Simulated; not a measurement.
# Ni3Pt2 (R-3m) at 2 levels of theory

One geometry, relaxed with PBE; plane waves with PAW potentials, scalar-relativistic. Collinear spin, ending at 2.7 μB a primitive cell. Gaps are the least over mesh and band path; pressure is positive in compression.

Space group R-3m:H (No. 166). a = 2.687 Å, b = 2.687 Å, c = 31.527 Å, α = 90.00°, β = 90.00°, γ = 120.00°
```csv
atom,site,symmetry,x,y,z
Ni,6c,3m,0.3333,0.6667,0.9698
Ni,3b,-3m,0.6667,0.3333,0.8333
Pt,6c,3m,0.0000,0.0000,0.9013
```

```json
{"level": "PBE", "cutoff (eV)": "420", "k mesh": "18×18×18", "gap (eV)": "0", "pressure (GPa)": "0.0", "largest moment (μB)": "0.80"}
```

What comes out on the same cell with LDA?

| level | cutoff (eV) | k mesh | gap (eV) | pressure (GPa) | largest moment (μB) |
| --- | --- | --- | --- | --- | --- |
| LDA | 420 | 18×18×18 | 0 | -15.7 | 0.76 |

Spin-orbit coupling matters for the bands of heavy elements and is left out.

It was reached by relaxing an invented guess, and it needn't be the stable form of this composition.

Cost: 3 of the runs behind this (inputs of 5 atoms) took 2.8 to 11 min of wall time each, on 4 threads of Intel Xeon at 2.7 GHz. For example: LDA single point, 4.7 min; PBE cell relaxation, 11 min. This isn't a like-for-like benchmark. The hosts were shared, and the program was a development build.
